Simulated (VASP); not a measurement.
# CdTe (F-43m) in VASP: further runs

Runs on CdTe. Level: r2SCAN+rVV10. Tasks: single point.

All numbers are computed with VASP 6.6.1; they aren't measurements. Logs are shortened: lines on timing, memory, paths and dates and some standing lists are left out, and cuts for length are marked.

**Experimental background.**

A printed reference work, data compilation reports, for a bulk crystal of CdTe at 0 K: band gap 1.607 eV.

The runs below are set against these values where they give the same quantity.

**1. The cell of the first run**

It takes space group F-43m (No. 216, cubic). The conventional cell has a = 6.644 Å, b = 6.644 Å, c = 6.644 Å, α = 90.00°, β = 90.00°, γ = 90.00°. Cd (site symmetry -43m) has 4 Te at 2.88 Å within 3.8 Å. Within 3.8 Å of Te (site symmetry -43m) lie 4 Cd at 2.88 Å.

**2. Single point, r2SCAN+rVV10 (36.66 Å³/atom)**

POSCAR reads:

```
CdTe
1.0
    0.0000000000      3.3220395714      3.3220395714
    3.3220395714      0.0000000000      3.3220395714
    3.3220395714      3.3220395714      0.0000000000
Cd Te
1 1
Direct
    0.0000000000      0.0000000000      0.0000000000
    0.2500000000      0.2500000000      0.2500000000
```

INCAR.step1 reads:

```
SYSTEM = CdTe
PREC     = Accurate       ! precision mode
ENCUT    = 550            ! plane-wave cutoff, eV
ISMEAR   = 0              ! smearing method
SIGMA    = 0.02           ! smearing width, eV
LREAL    = .False.        ! projectors in reciprocal space
LASPH    = .True.         ! aspherical terms in the spheres
NELM     = 120            ! most SCF steps
NBANDS   = 16             ! bands
GGA      = PE             ! functional
ALGO     = Normal         ! electronic algorithm
EDIFF    = 1E-5           ! SCF threshold, eV
LWAVE    = .True.         ! write WAVECAR
LCHARG   = .False.        ! write CHGCAR
GGA_COMPAT= .False.
```

INCAR.step2 reads:

```
SYSTEM = CdTe
PREC     = Accurate       ! precision mode
ENCUT    = 550            ! plane-wave cutoff, eV
EDIFF    = 1E-6           ! SCF threshold, eV
ISMEAR   = 0              ! smearing method
SIGMA    = 0.02           ! smearing width, eV
LREAL    = .False.        ! projectors in reciprocal space
LASPH    = .True.         ! aspherical terms in the spheres
NELM     = 120            ! most SCF steps
ALGO     = Normal         ! electronic algorithm
ISIF     = 2              ! what is computed and relaxed
LWAVE    = .False.        ! write WAVECAR
LCHARG   = .False.        ! write CHGCAR
METAGGA  = R2SCAN         ! meta-GGA
LMIXTAU  = .True.       
LUSE_VDW = .True.       
IVDW_NL  = 2            
BPARAM   = 11.95        
CPARAM   = 0.0093       
NBANDS   = 16             ! bands
ISTART   = 1            
GGA_COMPAT= .False.
```

KPOINTS reads:

```
Automatic mesh
0
Gamma
  8 8 8
  0 0 0
```

Potentials or basis: VASP PAW PBE potentials, release 64 (Cd, Te).

Command:

```
$ cat potpaw_PBE.64/Cd/POTCAR potpaw_PBE.64/Te/POTCAR > POTCAR
$ cp INCAR.step1 INCAR
$ mpirun -np 1 vasp_std > vasp.out
$ cp INCAR.step2 INCAR
$ mpirun -np 1 vasp_std > vasp.out
```

OUTCAR:

```text
SYSTEM = CdTe
   PREC = Accurate
   ENCUT = 550
   EDIFF = 1E-6
   ISMEAR = 0
   LREAL = .False.
   LASPH = .True.
   NELM = 120
   ISIF = 2
   METAGGA = R2SCAN
   IVDW_NL = 2
   BPARAM = 11.95
   ISTART = 1

 ion  position               nearest neighbor table
   1  0.000  0.000  0.000-   2 2.88   2 2.88   2 2.88   2 2.88
   2  0.250  0.250  0.250-   1 2.88   1 2.88   1 2.88   1 2.88

  LATTYP: Found a face centered cubic cell.
 ALAT       =     6.6440791428

  Lattice vectors:

 A1 = (   0.0000000000,   3.3220395714,   3.3220395714)
 A2 = (   3.3220395714,   0.0000000000,   3.3220395714)
 A3 = (   3.3220395714,   3.3220395714,   0.0000000000)

Analysis of symmetry for initial positions (statically):
=====================================================================
 Subroutine PRICEL returns:
 Original cell was already a primitive cell.

 Routine SETGRP: Setting up the symmetry group for a
 face centered cubic supercell.

 Subroutine GETGRP returns: Found 24 space group operations
 (whereof 24 operations were pure point group operations)
 out of a pool of 48 trial point group operations.

The static configuration has the point symmetry T_d .

Analysis of symmetry for dynamics (positions and initial velocities):
=====================================================================
 Subroutine PRICEL returns:
 Original cell was already a primitive cell.

 Routine SETGRP: Setting up the symmetry group for a
 face centered cubic supercell.

 Subroutine GETGRP returns: Found 24 space group operations
 (whereof 24 operations were pure point group operations)
 out of a pool of 48 trial point group operations.

The dynamic configuration has the point symmetry T_d .

 Subroutine INISYM returns: Found 24 space group operations
 (whereof 24 operations are pure point group operations),
 and found     1 'primitive' translations

----------------------------------------------------------------------------------------

                                     Primitive cell

  volume of cell :      73.3237

  direct lattice vectors                    reciprocal lattice vectors
     0.000000000  3.322039571  3.322039571    -0.150509947  0.150509947  0.150509947
     3.322039571  0.000000000  3.322039571     0.150509947 -0.150509947  0.150509947
     3.322039571  3.322039571  0.000000000     0.150509947  0.150509947 -0.150509947

  length of vectors
     4.698073417  4.698073417  4.698073417     0.260690875  0.260690875  0.260690875

  position of ions in fractional coordinates (direct lattice)
     0.000000000  0.000000000  0.000000000
     0.250000000  0.250000000  0.250000000

  ion indices of the primitive-cell ions
   primitive index   ion index
                 1           1
                 2           2

----------------------------------------------------------------------------------------

 KPOINTS: Automatic mesh

Automatic generation of k-mesh.
 Grid dimensions read from file:
 generate k-points for:    8    8    8

 Generating k-lattice:

  Cartesian coordinates                     Fractional coordinates (reciprocal lattice)
    -0.018813743  0.018813743  0.018813743     0.125000000  0.000000000  0.000000000
     0.018813743 -0.018813743  0.018813743     0.000000000  0.125000000  0.000000000
     0.018813743  0.018813743 -0.018813743     0.000000000  0.000000000  0.125000000

  Length of vectors
     0.032586359  0.032586359  0.032586359

  Shift w.r.t. Gamma in fractional coordinates (k-lattice)
     0.000000000  0.000000000  0.000000000

 Subroutine IBZKPT returns following result:
 ===========================================

 Found     29 irreducible k-points:

 Following reciprocal coordinates:
            Coordinates               Weight
  0.000000  0.000000  0.000000      1.000000
  0.125000  0.000000  0.000000      8.000000
  0.250000  0.000000  0.000000      8.000000
  0.375000  0.000000  0.000000      8.000000
  0.500000  0.000000  0.000000      4.000000
  0.125000  0.125000  0.000000      6.000000
[... 16 lines left out ...]
  0.500000  0.250000  0.125000     48.000000
 -0.375000  0.250000  0.125000     24.000000
 [... further k-points ...]
   k-points           NKPTS =     29   k-points in BZ     NKDIM =     29   number of bands    NBANDS=     16
   number of dos      NEDOS =    301   number of ions     NIONS =      2
   total plane-waves  NPLWV =  46656
   dimension x,y,z NGX =    36 NGY =   36 NGZ =   36
   dimension x,y,z NGXF=    72 NGYF=   72 NGZF=   72
   ions per type =               1   1
   NGX,Y,Z   is equivalent  to a cutoff of  12.74, 12.74, 12.74 a.u.
   NGXF,Y,Z  is equivalent  to a cutoff of  25.48, 25.48, 25.48 a.u.
 SYSTEM =  CdTe
   PREC   = accura    normal or accurate (medium, high low for compatibility)
   ISTART =      1    job   : 0-new  1-cont  2-samecut
   ICHARG =      0    charge: 1-file 2-atom 10-const
   ISPIN  =      1    spin polarized calculation?
   LNONCOLLINEAR =      F non collinear calculations
   LSORBIT =      F    spin-orbit coupling
   LASPH  =      T    aspherical Exc in radial PAW
   ENCUT  =  550.0 eV  40.42 Ry    6.36 a.u.   8.98  8.98  8.98*2*pi/ulx,y,z
   NELM   =    120;   NELMIN=  2; NELMDL=  0     # of ELM steps
   EDIFF  = 0.1E-05   stopping-criterion for ELM
   LREAL  =      F    real-space projection
   EDIFFG = 0.1E-04   stopping-criterion for IOM
   NSW    =      0    number of steps for IOM
   IBRION =     -1    ionic relax: 0-MD 1-quasi-New 2-CG
   NFREE  =      0    steps in history (QN), initial steepest desc. (CG)
   ISIF   =      2    stress and relaxation
   ISYM   =      2    0-nonsym 1-usesym 2-fastsym
   POTIM  = 0.5000    time-step for ionic-motion
   TEBEG  =    0.0;   TEEND  =   0.0 temperature during run
   PSTRESS=    0.0 pullay stress
   NELECT =      18.0000    total number of electrons
   NUPDOWN=      -1.0000    fix difference up-down
   EMIN   =  10.00;   EMAX   =-10.00  energy-range for DOS
   EFERMI =   0.00;   METHOD = LEGACY
   ISMEAR =     0;   SIGMA  =   0.02  broadening in eV -4-tet -1-fermi 0-gaus
   EFERMI_NEDOS =   21; number of points for ismear=-14 and -15
   IALGO  =     38    algorithm
   IMIX   =      4    mixing-type and parameters
     AMIX     =   0.40;   BMIX     =  1.00
     AMIX_MAG =   1.60;   BMIX_MAG =  1.00
  volume/ion in A,a.u.               =      36.66       247.41
  Fermi-wavevector in a.u.,A,eV,Ry     =   1.025064  1.937090 14.296398  1.050756
  Thomas-Fermi vector in A             =   2.158884
   LORBIT       =      0    0 simple, 1 ext, 2 COOP (PROOUT), +10 PAW based schemes
   METAGGA = R2SCAN    functional components
   LHFCALC =     F    Hartree Fock is set to
   AEXX    =    0.0000 exact exchange contribution
   IVDW_NL    =     2    kernel type
   BPARAM     =11.9500
   IVDW    =     0    specifies the selected vdW correction
   LEPSILON=     F    determine dielectric tensor
   LRPA    =     F    only Hartree local field effects (RPA)
 non-spin polarized calculation
 Gauss-broadening in eV      SIGMA  =   0.02
  energy-cutoff  :      550.00
  volume of cell :       73.32
 maximum number of plane-waves:      2180
   NGX = 17   NGY = 17   NGZ = 17

 number of electron      18.0000004 magnetization

 Free energy of the ion-electron system (eV)
  ---------------------------------------------------
  ext. energy  EPLUGINS =         0.00000000
  ---------------------------------------------------
  free energy    TOTEN  =       -45.98155499 eV

  energy without entropy =      -45.98155499  energy(sigma->0) =      -45.98155499

 E-fermi :   1.5422     XC(G=0):  -8.8423

 val. band max:        1.4360073099   @ k =   0.0000   0.0000   0.0000
 cond. band min:       2.4268895293   @ k =   0.0000   0.0000   0.0000
 fundamental gap:      0.9908822194
 Fermi energy:         1.5421828909

 k-point     1 :       0.0000    0.0000    0.0000
  band No.  band energies     occupation
      1      -9.6825      2.00000
      2      -6.8867      2.00000
      3      -6.8867      2.00000
      4      -6.8867      2.00000
      5      -6.6566      2.00000
      6      -6.6566      2.00000
[... 8 lines left out ...]
     15      11.1105      0.00000
     16      11.1105      0.00000

 k-point     2 :       0.1250    0.0000    0.0000
  band No.  band energies     occupation
      1      -9.6312      2.00000
      2      -6.8772      2.00000
      3      -6.8772      2.00000
      4      -6.8415      2.00000
      5      -6.6572      2.00000
      6      -6.6572      2.00000
[... 8 lines left out ...]
     15      10.4257      0.00000
     16      10.4257      0.00000

 k-point     3 :       0.2500    0.0000    0.0000
  band No.  band energies     occupation
      1      -9.5076      2.00000
      2      -6.8560      2.00000
      3      -6.8560      2.00000
      4      -6.6966      2.00000
      5      -6.6566      2.00000
      6      -6.6566      2.00000
[... 8 lines left out ...]
     15      10.2245      0.00000
     16      10.2245      0.00000

 k-point     4 :       0.3750    0.0000    0.0000
  band No.  band energies     occupation
      1      -9.3859      2.00000
      2      -6.8378      2.00000
      3      -6.8378      2.00000
      4      -6.6523      2.00000
      5      -6.6523      2.00000
      6      -6.4733      2.00000
[... 8 lines left out ...]
     15      11.0275      0.00000
     16      11.0275      0.00000
[... 324 lines left out ...]
 k-point    22 :       0.3750    0.2500    0.1250
  band No.  band energies     occupation
      1      -9.4177      2.00000
      2      -6.8317      2.00000
      3      -6.8212      2.00000
      4      -6.6913      2.00000
      5      -6.6478      2.00000
      6      -6.5677      2.00000
[... 8 lines left out ...]
     15      11.5574      0.00000
     16      12.1029      0.00000

 k-point    23 :       0.5000    0.2500    0.1250
  band No.  band energies     occupation
      1      -9.3229      2.00000
      2      -6.8141      2.00000
      3      -6.8056      2.00000
      4      -6.6776      2.00000
      5      -6.6479      2.00000
      6      -6.3708      2.00000
[... 8 lines left out ...]
     15      11.7298      0.00000
     16      12.3992      0.00000

 k-point    24 :      -0.3750    0.2500    0.1250
  band No.  band energies     occupation
      1      -9.2847      2.00000
      2      -6.8086      2.00000
      3      -6.7997      2.00000
      4      -6.6686      2.00000
      5      -6.6514      2.00000
      6      -6.2587      2.00000
[... 8 lines left out ...]
     15      11.8268      0.00000
     16      12.3769      0.00000

 [... further k-points ...]

------------------------ aborting loop because EDIFF is reached ----------------------------------------

  FORCE on cell =-STRESS in cart. coord.  units (eV):
  Direction    XX          YY          ZZ          XY          YZ          ZX
  --------------------------------------------------------------------------------------
  -------------------------------------------------------------------------------------
  Total       -0.9036486     -0.9036486     -0.9036486     -0.0000000      0.0000000      0.0000000
  in kB      -19.7453928    -19.7453928    -19.7453928     -0.0000000      0.0000000      0.0000000
  external PRESSURE =     -19.7453928 kB  Pullay stress =       0.0000000 kB

 VOLUME and BASIS-vectors are now :
 -----------------------------------------------------------------------------
  energy-cutoff  :      550.00
  volume of cell :       73.32
      direct lattice vectors                 reciprocal lattice vectors
     0.000000000  3.322039571  3.322039571    -0.150509947  0.150509947  0.150509947
     3.322039571  0.000000000  3.322039571     0.150509947 -0.150509947  0.150509947
     3.322039571  3.322039571  0.000000000     0.150509947  0.150509947 -0.150509947

 POSITION                                       TOTAL-FORCE (eV/Angst)
 -----------------------------------------------------------------------------------
      0.00000      0.00000      0.00000        -0.000000      0.000000      0.000000
      1.66102      1.66102      1.66102         0.000000     -0.000000     -0.000000
 -----------------------------------------------------------------------------------
    total drift:                                0.000000      0.000000     -0.000000

  FREE ENERGIE OF THE ION-ELECTRON SYSTEM (eV)
  ---------------------------------------------------
  free  energy   TOTEN  =       -45.9815549939 eV

  energy  without entropy=      -45.9815549939  energy(sigma->0) =      -45.98155499
```

Run time: 2.8 min. Hardware: 1 thread of Intel Xeon 8481C, shared host; peak memory 0.42 GiB.

What came out:

| Quantity | Value |
| --- | --- |
| Free energy | -45.9816 eV |
| Pressure | -2.0 GPa |
| Band gap on the k mesh | 0.99 eV |

Caveat: the PAW data sets were made with another functional, which shifts forces and pressure a little; spin-orbit coupling is left out, which moves the levels of the heavy elements. r2SCAN opens gaps a little over a GGA but as a rule still falls short of measured ones.

(Continued in part 2 of 2.)
